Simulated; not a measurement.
## What a trial cell of CsTa3 relaxes into

The calculation used an electronic-structure code, DFT PBE, scalar-relativistic, plane waves, PAW. Cutoff 420 eV, Γ-centred k mesh, Gaussian smearing, no spin polarisation in the final step.

The start puts CsTa3 on the A15 structure type (Pm-3n, No. 223), with Cs in place of Si, Ta in place of Cr, at a guessed volume.

```
CELL_PARAMETERS angstrom
5.82781 0.00000 0.00000
0.00000 5.82781 0.00000
0.00000 0.00000 5.82781
ATOMIC_POSITIONS crystal
Cs 0.00000 0.00000 0.00000
Cs 0.50000 0.50000 0.50000
Ta 0.00000 0.50000 0.25000
Ta 0.00000 0.50000 0.75000
Ta 0.25000 0.00000 0.50000
Ta 0.75000 0.00000 0.50000
Ta 0.50000 0.75000 0.00000
Ta 0.50000 0.25000 0.00000
```

Cell and atoms relax at zero pressure; the relaxation can't lower the symmetry of the start. After a coarse first stage the cell is made exact in the group found at 0.06 Å.

The zero of energy is the elements' standard structures at the same level; no fitted shifts are applied.

Q: Describe the relaxed structure.

A: It keeps Pm-3n (No. 223). The result has the A15 structure. Conventional cell: a = 5.492 Å. Cs is coordinated by 12 Ta at 3.07 Å; Ta has 2 Ta at 2.75 Å, 4 Cs at 3.07 Å and 8 Ta at 3.36 Å.

```cif
data_structure
_symmetry_space_group_name_H-M 'Pm-3n'
_symmetry_Int_Tables_number 223
_cell_length_a 5.4918
_cell_length_b 5.4918
_cell_length_c 5.4918
_cell_angle_alpha 90.000
_cell_angle_beta 90.000
_cell_angle_gamma 90.000
_cell_volume 165.63
loop_
_atom_site_label
_atom_site_type_symbol
_atom_site_symmetry_multiplicity
_atom_site_Wyckoff_symbol
_atom_site_fract_x
_atom_site_fract_y
_atom_site_fract_z
_atom_site_occupancy
Cs1 Cs 2 a 0.00000 0.00000 0.00000 1
Ta1 Ta 6 c 0.00000 0.50000 0.25000 1
```

Q: What are its volume, energy, density and gap?

A: The volume per atom is 20.70 Å³. The density is 13.55 g/cm³, the energy over the elements is 1.71 eV/atom and the gap on the 8×8×8 mesh is 0 eV (a metal).

The final run used a 8×8×8 mesh on its 8-atom cell and 0.10 eV smearing. The k mesh leaves about 4 meV/atom of noise in metals. Spin–orbit coupling is left out. Symmetry constrained the relaxation, so the result can be a saddle point.

Cost: 3 runs of about 2.4 core-minutes in all, on Intel Xeon Platinum 8259CL (Skylake/Cascade Lake) (shared hosts).